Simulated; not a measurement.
Energy ranking of TmH2 structures

Level of theory: DFT PBE, scalar-relativistic, plane waves, PAW, and for the lanthanide a 4f-in-core norm-conserving potential. All cells share a 690 eV cutoff and Γ-centred k meshes spaced at most about 0.3 Å⁻¹ (about 0.25 or finer for metals, 2π included). No spin polarisation.

Formation energies are uncorrected and refer to the elements' standard structures at the same level (H₂ as a molecule).

All energies are static (0 K, no zero-point motion). Larger cells and other orderings weren't all tried, so the list isn't exhaustive. The k mesh leaves some 4 meV/atom of noise in the energy of each metallic cell. With hydrogen, zero-point motion can shift formation energies by some tens of meV/atom.

Invented guesses and database cells were relaxed alike, and ends that match in structure were merged. ΔE counts from the first row. Coordination counts H atoms around Tm (those within 1.25 times the shortest such distance or 1.15 times the sum of covalent radii, 1.27 where that leaves under three; a plus sign parts nearer from farther groups). The ends were matched against large subsets of the Crystallography Open Database and the Materials Project, so a missing match doesn't prove that a structure is unreported.

```
#                reached from       type and space group  atoms  Å³/atom  coordination  ΔE (meV/atom)  gap on mesh (eV)  in databases                                                checks
1  a cell as deposited in COD  fluorite, Fm-3m (No. 225)      3     10.9          Tm 8              0              0.00           COD  no imaginary mode at Γ (other wave vectors untested)
2         GdSe2 type (P4/nmm)    Cu2Sb, P4/nmm (No. 129)      6     10.5        Tm 5+4            200              0.00      no match                                                     -
3         WS2 type (P6_3/mmc)         P6_3/mmc (No. 194)      6     11.1          Tm 8            210              0.00      no match                                                     -
4       Sm2Tl type (P6_3/mmc)         P6_3/mmc (No. 194)      6     10.4        Tm 3+6            309              0.00      no match                                                     -
5          SmCd2 type (P-3m1)            P-3m1 (No. 164)      3     12.2          Tm 6            422              0.00      no match                                                     -
6          TbB2 type (P6/mmm)     AlB2, P6/mmm (No. 191)      3     10.0         Tm 12            605              0.00      no match                                                     -
```

The lowest: Space group Fm-3m (No. 225), cubic, a = 5.073 Å. Around Tm lie 8 H at 2.20 Å; H is surrounded by 4 Tm at 2.20 Å and 6 H at 2.54 Å. Its energy over the elements is −0.69 eV/atom. It is a structure that the Crystallography Open Database (COD) lists.

Space group Fm-3m (No. 225). a = 5.073 Å, b = 5.073 Å, c = 5.073 Å, α = 90.00°, β = 90.00°, γ = 90.00°
```
atom  site  symmetry       x       y       z
  Tm    4a      m-3m  0.0000  0.0000  0.0000
   H    8c      -43m  0.2500  0.7500  0.7500
```

The second: Space group P4/nmm (No. 129), tetragonal, a = 3.396 Å, c = 5.437 Å. Tm has 5 H at 2.18–2.22 Å and 4 H at 2.44 Å; H on a site of symmetry -4m2 has 4 Tm at 2.22 Å and 8 H at 2.40–2.50 Å; around H on a site of symmetry 4mm lie 1 Tm at 2.18 Å, 4 Tm at 2.44 Å and 4 H at 2.50 Å. Counting H atoms around Tm, the first has Tm 8 and the second has Tm 5+4. Shaken at random and relaxed again, row 1 came back. Shaken at random and relaxed again, row 2 came back. Shaken at random and relaxed again, row 3 came back. Cells without such a test can be saddle points. Some types were kept out of the candidates beforehand, so the set may lack a known form.

The lanthanide is trivalent by construction, without f bands, f moments or other valences. The reference runs of the other elements, and any phases without the lanthanide, used 420 eV, which shifts energies against them by under 10 meV/atom. The lanthanide's reference is the lowest of its hcp, dhcp and fcc cells.
